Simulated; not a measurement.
# Ionic part of the dielectric constant of Na$_{2}$Se at 1.3 GPa, mode by mode

Level of theory: DFT PBE, scalar-relativistic, plane waves, PAW. Cutoff 420 eV, 8×8×8 k-points (Γ-centred), fixed occupations. No spin polarisation. Phonons by linear response, acoustic sum rule imposed.

Symmetry: Fm-3m, No. 225, cubic system. The conventional cell has a = 6.737 Å, b = 6.737 Å, c = 6.737 Å, α = 90.00°, β = 90.00°, γ = 90.00°. Se (site symmetry m-3m) has 8 Na at 2.92 Å as nearest neighbours. Na (site symmetry -43m) is surrounded by 4 Se at 2.92 Å.

The cell is the ideal cubic antifluorite prototype.

The primitive cell has V = 76.43 Å³ and ε∞,yy = 3.899. Each polar mode adds Δε = (4.92064×10⁷/V)·S/ν² along y, with S its oscillator strength in e²/amu, ν in cm⁻¹ and V in Å³.

Problem. From these modes, find each Δε and ε0,yy.
| ν (cm⁻¹) | S_yy (e²/amu) |
| --- | --- |
| 166.4 | 0.1279 |

Solution.
| ν (cm⁻¹) | Δε |
| --- | --- |
| 166.4 | 2.97 |

The sum is 2.974, so ε0,yy = 6.87; the run's tensor has 6.87.

Problem. Where do the longitudinal modes lie for a wave vector along y?

Solution. At 221 cm⁻¹. The Lyddane–Sachs–Teller product Π(ν_LO/ν_TO)² = 1.76 matches ε0/ε∞ = 1.76.

The PBE phonon run behind this needed 3.9 min of wall time on one thread (processor not recorded). Command: `dft run input.yaml --threads 1 --pin off --max-ram 1228MiB --backend cpu --events-out ev --progress --plain --runs-dir out`. The program was a development build.
